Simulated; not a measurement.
Theory: DFT PBE, scalar-relativistic, plane waves, PAW. All cells share a 420 eV cutoff and Γ-centred k meshes spaced at most about 0.3 Å⁻¹ (about 0.25 or finer for metals, 2π included). No spin polarisation.

These are static total energies at zero pressure.

Two relaxed structures of MgZr₂O₃:

A.

```xyz
6
Lattice="2.9996 0.0000 0.0000 -1.4998 2.5977 0.0000 0.0000 0.0000 8.6975" Properties=species:S:1:pos:R:3 pbc="T T T"
Mg    0.0000    0.0000    4.3488
Zr    0.0000    1.7318    1.5561
Zr    1.4998    0.8659    7.1414
O     0.0000    1.7318    5.5397
O     1.4998    0.8659    3.1579
O     0.0000    0.0000    0.0000
```

B.

```xyz
6
Lattice="-1.5011 2.2335 5.0945 1.5011 -2.2335 5.0945 1.5011 2.2335 -5.0945" Properties=species:S:1:pos:R:3 pbc="T T T"
Mg    0.0000    0.0000    0.0000
Zr    0.0000    0.0000    6.9022
Zr    0.0000    0.0000    3.2868
O     0.0000    2.2335    3.6598
O     1.5011    0.0000    1.4347
O     0.0000    2.2335    0.0000
```

Question: Which would you expect to be lower, and how large is the difference?

Answer: A is lower, by 24 meV/atom. A has Mg and Zr ordered on rock salt sites, space group P-3m1 (No. 164), 11.3 Å³/atom and no gap on its mesh; B has Mg and Zr ordered on rock salt sites, space group Immm (No. 71), 11.4 Å³/atom and no gap. In A, Mg has 6 O at 2.10 Å, 6 Mg at 3.00 Å and 6 Zr at 3.29 Å; Zr is surrounded by 6 O at 2.33–2.36 Å, 6 Zr at 3.00 Å and 3 Mg at 3.29 Å; around O on a site of symmetry 3m lie 3 Mg at 2.10 Å and 3 Zr at 2.36 Å; 1 more site not described. In B, Mg is surrounded by 4 O at 2.08 Å, 2 O at 2.23 Å, 2 Mg at 3.00 Å and 10 Zr at 3.24–3.29 Å; Zr has 6 O at 2.26–2.38 Å, 6 Zr at 3.00–3.07 Å and 5 Mg at 3.24–3.29 Å; O on a site of symmetry mm2 has 2 Mg at 2.08 Å and 4 Zr at 2.26–2.38 Å; 1 more site not described. Both come from invented guesses.

The k mesh leaves some 4 meV/atom of noise in the energy of each metallic cell. Cells relaxed within their symmetry can be saddle points.
